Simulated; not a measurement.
An input:

```yaml
crystal:
  lattice:
    - [14.0, 0.0, 0.0]
    - [0.0, 14.4, 0.0]
    - [0.0, 0.0, 14.8]
  atoms:
    - { symbol: C, position: [0.5, 0.5, 0.5], spin: 0.01 }
  symmetry: { detect: false, time_reversal: true }
hamiltonian:
  xc: pbe
  pseudopotentials:
    kind: paw
    paw:
      C: "pseudopotentials/C.paw"
basis:
  ecutwfc: 420
  fft_grid_basis: typed
kpoints:
  mp_grid: { grid: [1, 1, 1], shift: [0, 0, 0] }
magnetization:
  spin_polarized: true
scf:
  occupations: { method: fermi_dirac, width: 0.01 }
```

Terminal output

```
Engine: dft, aarch64-unknown-linux-gnu
Pseudopotentials: kind: paw
Pseudopotential: C, paw, valence charge 4, recommended cutoff 420 eV (normal) 
Functional definition: PBE
  parameter kappa = 0.804
  parameter beta = 0.06672455060314922
  exchange = pbe_x(kappa = kappa, mu = beta*pi^2/3)
  correlation = pbe_c(beta = beta)
Crystal: 1 atoms, lattice volume = 2983.680 Å³
Basis set: ecut = 420 eV, 58327 PW (Γ)
Bands: 7, of which v1, the nominal top of the filled ones, is band 2 counted from 1 (1 counted from 0)
Symmetry: 1 space group operations
k-points: 1
Non-local potential: C, projectors of the file, l = 0: 2, l = 1: 2, l = 2: 1
PAW form: soft (Blöchl's): semilocal exchange-correlation on the pseudo side does not see the compensation charge
PAW one-centre angular grid: C, 110 points (default); XC on 64 Gauss nodes
Initial density: superposition of atomic densities (neutral atoms: chi_scale 0, normalization atom)
Starting moments: Σ|m| = 0.01 μB on 1 of 1 site
Initial wavefunctions: pseudopotential atomic-orbital guess
Functional: x = pbe(κ = 0.804, μ = 0.2195149727645171), c = pbe(β = 0.06672455060314922)
iter 1 solved again at ethr=2.36e-7 eV; its pass at ethr=3.10e-3 eV (dr2=9.45e-6 eV) is discarded
SCF iter   1: F=—  HF=-241.749120 eV  |F-HF|=—  |Δ(HF+E_count)|=         —  Δρ=2.69e-3 (↑2.69e-3 ↓2.69e-3)  dr2=4.48e-6  dr2_m=1.98e-1  M=0.794 μB ∫|m|=0.794 μB  β_m=1.00  ethr=2.36e-7  ⟨swp⟩=4.0  Hψ=160  notcnv=0
spin=Collinear: Resta preconditioning applied to the charge; magnetization (m = ρ↑ − ρ↓) channel mixes plain (no charge-response kernel on spin).
SCF iter   2: F=—  HF=-242.452984 eV  |F-HF|=—  |Δ(HF+E_count)|=   7.04e-1  Δρ=4.41e-3 (↑4.41e-3 ↓4.21e-3)  dr2=2.07e-3  dr2_m=5.08e-1  M=2.000 μB ∫|m|=2.001 μB  β_m=1.00  ethr=1.12e-7  ⟨swp⟩=5.0  Hψ=60  notcnv=0
SCF iter   3: F=—  HF=-242.896443 eV  |F-HF|=—  |Δ(HF+E_count)|=   4.43e-1  Δρ=6.16e-4 (↑6.16e-4 ↓9.98e-5)  dr2=1.20e-2  dr2_m=3.47e-3  M=2.000 μB ∫|m|=2.001 μB  β_m=1.00  ethr=1.12e-7  ⟨swp⟩=7.5  Hψ=78  notcnv=0
SCF iter   4: F=—  HF=-242.934628 eV  |F-HF|=—  |Δ(HF+E_count)|=   3.82e-2  Δρ=4.94e-4 (↑4.94e-4 ↓1.31e-4)  dr2=1.57e-2  dr2_m=9.48e-4  M=2.000 μB ∫|m|=2.001 μB  β_m=1.00  ethr=1.12e-7  ⟨swp⟩=4.5  Hψ=48  notcnv=0
SCF iter   5: F=—  HF=-242.954689 eV  |F-HF|=—  |Δ(HF+E_count)|=   2.01e-2  Δρ=1.20e-3 (↑1.20e-3 ↓1.69e-4)  dr2=3.45e-2  dr2_m=8.63e-3  M=2.000 μB ∫|m|=2.001 μB  β_m=1.00  ethr=1.12e-7  ⟨swp⟩=3.0  Hψ=43  notcnv=0  defer=2
SCF iter   6: F=—  HF=-242.993007 eV  |F-HF|=—  |Δ(HF+E_count)|=   3.83e-2  Δρ=4.99e-3 (↑4.99e-3 ↓3.27e-4)  dr2=3.92e-1  dr2_m=1.54e-1  M=2.000 μB ∫|m|=2.001 μB  β_m=1.00  ethr=1.12e-7  ⟨swp⟩=6.0  Hψ=44  notcnv=0  defer=2
SCF iter   7: F=—  HF=-243.164387 eV  |F-HF|=—  |Δ(HF+E_count)|=   1.71e-1  Δρ=4.49e-3 (↑4.49e-3 ↓1.83e-3)  dr2=5.25e-1  dr2_m=6.56e-2  M=2.000 μB ∫|m|=2.006 μB  β_m=1.00  ethr=1.12e-7  ⟨swp⟩=7.0  Hψ=64  notcnv=0  defer=3
...
  point 6 (-, 1.6e-3 eV away): F - F(close) = -1.423e-6 eV
  point 7 (-, 6.4e-3 eV away): F - F(close) = -3.491e-6 eV
  point 8 (-, 2.6e-2 eV away): F - F(close) = +7.436e-6 eV
  point 9 (-, 1.0e-1 eV away): F - F(close) = +2.859e-4 eV
Following the negative reading down, search 2: the free energy F (with its fill's electron-count term) along its direction. At the converged state itself: F - F(close) = +6.770e-11 eV
  point 1 (+, 4.0e-4 eV away): F - F(close) = -4.166e-7 eV
  point 2 (+, 1.6e-3 eV away): F - F(close) = -1.488e-6 eV
  point 3 (+, 6.4e-3 eV away): F - F(close) = -4.515e-6 eV
  point 4 (+, 2.6e-2 eV away): F - F(close) = +1.992e-7 eV
  point 5 (+, 1.0e-1 eV away): F - F(close) = +2.350e-4 eV
  point 6 (-, 4.0e-4 eV away): F - F(close) = -3.985e-7 eV
  point 7 (-, 1.6e-3 eV away): F - F(close) = -1.315e-6 eV
  point 8 (-, 6.4e-3 eV away): F - F(close) = -4.492e-6 eV
  point 9 (-, 2.6e-2 eV away): F - F(close) = -1.815e-6 eV
  point 10 (-, 1.0e-1 eV away): F - F(close) = +2.257e-4 eV
iteration 44: the least curvature of the free energy that was read at this close is -0.002 (0.252 in the run's own bands): near zero (its residual is 0.001), and the free energy falls along no way that was tried (none was if the reading's last walks met no value under 0.05)
From beside the converged state, stage 3: an SCF sets out from a point there. Its free energy F lies at F - F(close) = +1.199e-3 eV
Initial density: handed on by an earlier stage of this run
Starting moments: Σ|m| = 0.01 μB on 1 of 1 site; this step starts from the density that it was given
Initial wavefunctions: those handed on with the density
iter 1 solved again at ethr=1.28e-6 eV; its pass at ethr=2.50e-5 eV (dr2=5.13e-5 eV) is discarded
SCF iter   1: F=—  HF=-243.081172 eV  |F-HF|=—  |Δ(HF+E_count)|=         —  Δρ=5.85e-5 (↑2.20e-5 ↓5.85e-5)  dr2=4.89e-5  dr2_m=3.37e-5  M=2.000 μB ∫|m|=2.010 μB  ethr=1.28e-6  ⟨swp⟩=9.0  Hψ=244  notcnv=0
spin=Collinear: Resta preconditioning applied to the charge; magnetization (m = ρ↑ − ρ↓) channel mixes plain (no charge-response kernel on spin).
SCF iter   2: F=—  HF=-243.081297 eV  |F-HF|=—  |Δ(HF+E_count)|=   1.25e-4  Δρ=9.75e-6 (↑9.75e-6 ↓6.26e-6)  dr2=1.02e-6  dr2_m=1.62e-6  M=2.000 μB ∫|m|=2.010 μB  ethr=1.22e-6  ⟨swp⟩=3.5  Hψ=153  notcnv=0
SCF iter   3: F=—  HF=-243.081300 eV  |F-HF|=—  |Δ(HF+E_count)|=   3.00e-6  Δρ=2.90e-6 (↑2.90e-6 ↓8.06e-7)  dr2=3.26e-7  dr2_m=4.02e-8  M=2.000 μB ∫|m|=2.010 μB  ethr=2.56e-8  ⟨swp⟩=3.5  Hψ=78  notcnv=0
SCF iter   4: F=-243.081300 eV  HF=-243.081300 eV  |F-HF|=7.06e-9  |Δ(HF+E_count)|=   1.05e-8  Δρ=4.49e-7 (↑2.69e-7 ↓4.49e-7)  dr2=2.11e-9  dr2_m=3.09e-9  M=2.000 μB ∫|m|=2.010 μB  ethr=2.50e-9  ⟨swp⟩=2.0  Hψ=50  notcnv=0
SCF iter   5: F=-243.081300 eV  HF=-243.081300 eV  |F-HF|=7.08e-9  |Δ(HF+E_count)|=  2.39e-12  Δρ=4.49e-7 (↑2.69e-7 ↓4.49e-7)  dr2=2.11e-9  dr2_m=3.09e-9  M=2.000 μB ∫|m|=2.010 μB  ethr=5.28e-11  ⟨swp⟩=1.0  Hψ=41  notcnv=0
SCF 2 converged in 5 iterations: F = -243.081300 eV  dr2 = 2.11e-9
The SCF converged. A probe of the SCF map at the close read a value of the dielectric operator 1 − χ₀K of -0.0020.
SCF converged after 44 iterations
Magnetization: 2.0000 μB (3.0000 up, 1.0000 down)
Absolute magnetization: 2.0086 μB (∫|ρ↑−ρ↓|, with the PAW one-centre terms)
Spin contamination: 0.0029 ħ² per cell (⟨S²⟩ above its minimum at these occupations)
Per-site moments (μB) at R_I (Å): [(1.9999977161166274, 5.775)]
Free energy (F): -243.081272 eV
Harris-Foulkes:  -243.081272 eV  (|F-HF|=8.94e-10)
Internal energy: -243.081272 eV  (E = F + TS)
E sigma→0 (E₀):  -243.081272 eV
Fermi energy:    -5.795088 eV
--- Per-component energies (eV) ---
  E_band       = -38.388872
  E_kinetic    = 73.971700
  E_local      = -281.920528  (includes V_loc(G=0)·N_el)
  E_nonlocal   = 29.566308
  E_hartree    = 98.595218
  E_xc         = -43.063363
  E_vxc        = -52.534124  (∫ρ·V_xc dr)
  E_paw        = -97.544755  (= ΣΔE_a)
  E_vpaw       = -4.662653  (= ΣTr[D̂ρ^β])
  E_aug_tail   = 0.000001  (compensation charges beyond the density's cutoff)
  E_ewald      = -22.685853
  E_smearing   = -0.000000  (= −TS)
  E_closure    = -0.000000  (closes the sum)
  Σ components = -243.081272   (vs F -243.081272, Δ=0.00e0)
--- Band table (eV) ---
  k-point 0 ↑: bands = ["-14.4090", "-6.0552", "-6.0552", "-5.5419", "-0.3209", "0.3603", "0.4713"]
  k-point 0 ↓: bands = ["-11.8695", "-4.6163", "-3.0599", "-3.0598", "-0.0365", "0.6168", "0.6702"]
```

The run behind this took 2.3 min (wall time) on 2 threads (processor not recorded). The program was a development build.
